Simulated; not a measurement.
A crystal relaxed with r2SCAN has space group R-3m:H (No. 166) and a = 3.979 Å, c = 19.409 Å.

```json
{"atom": "Sr", "site": "3a", "x": "0.0000", "y": "0.0000", "z": "0.0000"}
{"atom": "Xx", "site": "6c", "x": "0.3333", "y": "0.6667", "z": "0.7959"}
{"atom": "Xx", "site": "6c", "x": "0.6667", "y": "0.3333", "z": "0.7128"}
{"atom": "Ca", "site": "3b", "x": "0.6667", "y": "0.3333", "z": "0.8333"}
```

r2SCAN gives an indirect gap of 7.62 eV, from F to Γ; the least direct gap is 7.82 eV at Γ. With HSE06 the valence top lies at F and the conduction bottom at Γ, 9.04 eV higher; the smallest vertical gap, at Γ, is 9.24 eV. Meshes: r2SCAN 8×8×8, HSE06 4×4×4. r2SCAN's ε∞ is 2.2 along all three axes, to this precision.

Question: Which element is Xx?
A. Cl
B. I
C. H
D. F

Answer: D. Xx is F: SrCaF4 on the sites of the fluorite structure (relaxed group R-3m). Sr has 8 F at 2.47–2.51 Å; F has 3 Ca at 2.41 Å and 1 Sr at 2.51 Å; F has 1 Ca at 2.34 Å and 3 Sr at 2.47 Å; Ca has 8 F at 2.34–2.41 Å.

The cell comes from a prototype generator: it can be a known phase or a hypothetical one. Spin polarisation is off.

For a response run the program warns that the ground state's bands aren't all converged, so ε∞ carries an extra error.

Run times: 7 timed runs behind this (inputs of 6 atoms) needed 6 to 46 s of wall time each (median 26 s), on 2 threads of AMD EPYC 7R13 (Zen 3), plus one NVIDIA H100 GPU for 3 of the runs. The hosts were shared with other jobs. The program was a development build.
